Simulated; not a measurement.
Molecular dynamics on a 2×2×2 supercell (16 atoms) of ZnSe (rocksalt), relaxed with r2SCAN. Forces come from PBEsol: a Langevin thermostat at fixed volume, 800 K, steps of 3 fs. Classical nuclei, no spin polarisation; a few dozen steps show the first response, not equilibrium. The structure comes from a prototype and may be hypothetical.

```yaml
crystal:
  lattice:
    - [0.0, 5.317515581, 5.317515581]
    - [5.317515581, 0.0, 5.317515581]
    - [5.317515581, 5.317515581, 0.0]
  atoms:
    - { symbol: Zn, position: [0.0, 0.0, 0.0] }
    - { symbol: Se, position: [0.25, 0.25, 0.25] }
    - { symbol: Zn, position: [0.0, 0.0, 0.5] }
    - { symbol: Se, position: [0.25, 0.25, 0.75] }
    - { symbol: Zn, position: [0.0, 0.5, 0.0] }
    - { symbol: Se, position: [0.25, 0.75, 0.25] }
    - { symbol: Zn, position: [0.0, 0.5, 0.5] }
    - { symbol: Se, position: [0.25, 0.75, 0.75] }
    - { symbol: Zn, position: [0.5, 0.0, 0.0] }
    - { symbol: Se, position: [0.75, 0.25, 0.25] }
    - { symbol: Zn, position: [0.5, 0.0, 0.5] }
    - { symbol: Se, position: [0.75, 0.25, 0.75] }
    - { symbol: Zn, position: [0.5, 0.5, 0.0] }
    - { symbol: Se, position: [0.75, 0.75, 0.25] }
    - { symbol: Zn, position: [0.5, 0.5, 0.5] }
    - { symbol: Se, position: [0.75, 0.75, 0.75] }
kpoints:
  mp_grid: { grid: [2, 2, 2] }
hamiltonian:
  xc: pbesol
scf:
  occupations: { method: fermi_dirac, width: 0.069 }
md:
  ensemble: nvt_langevin
  temperature: 800
  timestep: 3.0
  n_steps: 40
  initial_velocities: maxwell_boltzmann
  seed: 2252
```

Command: `dft run input.yaml --threads 4 --pin off --max-ram 3686MiB --backend cpu --events-out ev --progress --plain --runs-dir out`.

**Question.** What wall time did it need on 4 threads of Arm Neoverse N1 (shared host), load about 0.8 per core, and what peak of host memory did it reach?

**Answer.** About 6.3 min, with a peak of 1.4 GiB.

```
step  t (fs)  T (K)  free energy F from step 0 (meV/atom)  kinetic energy (meV/atom)  largest force (eV/Å)
   0       0    750                                   0.0                       96.9                  0.00
   1       3    809                                   0.4                      104.5                  0.10
   2       6    888                                   1.7                      114.8                  0.22
   3       9    939                                   3.9                      121.3                  0.33
   4      12    839                                   7.0                      108.5                  0.44
   5      15    823                                  10.8                      106.4                  0.56
   6      18    808                                  15.4                      104.4                  0.69
   7      21    823                                  20.7                      106.4                  0.84
   8      24    790                                  26.4                      102.1                  0.98
   9      27    792                                  32.1                      102.4                  1.10
  10      30    756                                  37.7                       97.7                  1.21
  11      33    692                                  43.0                       89.5                  1.30
  12      36    727                                  47.6                       93.9                  1.36
  13      39    698                                  51.7                       90.2                  1.41
  14      42    687                                  55.3                       88.9                  1.43
  15      45    690                                  58.8                       89.2                  1.44
  16      48    763                                  61.7                       98.6                  1.54
  17      51    804                                  63.6                      103.9                  1.62
  18      54    793                                  64.1                      102.5                  1.64
  19      57    793                                  64.2                      102.6                  1.58
  20      60    901                                  64.5                      116.4                  1.49
  21      63    844                                  64.4                      109.0                  1.37
  22      66    899                                  64.1                      116.2                  1.27
  23      69    946                                  64.0                      122.3                  1.43
  24      72    949                                  64.3                      122.6                  1.61
  25      75    869                                  64.6                      112.4                  1.76
  26      78    744                                  64.7                       96.2                  1.87
  27      81    752                                  65.1                       97.2                  1.91
  28      84    738                                  65.3                       95.4                  1.90
  29      87    811                                  65.3                      104.9                  1.86
  30      90    807                                  65.4                      104.4                  1.79
  31      93    822                                  65.4                      106.2                  1.79
  32      96    826                                  65.1                      106.8                  1.75
  33      99    847                                  65.4                      109.4                  1.70
  34     102    826                                  66.7                      106.8                  1.63
  35     105    867                                  67.7                      112.1                  1.54
  36     108    906                                  68.8                      117.1                  1.41
  37     111    859                                  70.5                      111.0                  1.55
  38     114    865                                  72.0                      111.8                  1.81
  39     117    915                                  73.6                      118.3                  2.06
  40     120    769                                  75.5                       99.5                  2.28
```

The temperature starts at 750 K, is lowest at step 14 (687 K, 42 fs) and ends at 769 K. By the last step the atoms have moved 0.39 Å in the root mean square, the drift of the whole cell taken out, 0.61 Å at most.

Positions (Å) and forces (eV/Å) at step 40:
```
Zn  -0.207  -0.128   0.058     0.023   0.601   0.071
Se   3.235   2.892   2.731    -1.527  -0.413   0.027
Zn   2.481   2.563   0.149    -0.137   0.660   0.054
Se   5.315   5.713   2.743     0.397  -0.188  -0.566
Zn   2.614   0.178   2.893    -0.039  -0.049  -0.855
Se   5.299   2.454   5.037     0.597  -0.148   0.669
Zn   5.645   2.409   2.601    -0.303   0.086   0.147
Se   7.862   5.152   5.182     0.442  -0.473   0.700
Zn   0.627   2.665   2.539     0.134  -1.655  -0.238
Se   2.588   5.406   5.273     0.638   0.210   1.248
Zn   2.485   5.573   2.947     0.137  -0.104  -0.932
Se   5.238   8.024   5.464    -0.642  -0.245  -0.276
Zn   2.301   2.990   5.207     0.746  -0.539  -0.260
Se   5.434   4.800   7.900    -0.802   2.117  -0.245
Zn   5.393   5.408   5.206    -0.439  -0.310   0.381
Se   7.935   7.897   7.593     0.775   0.450   0.076
```
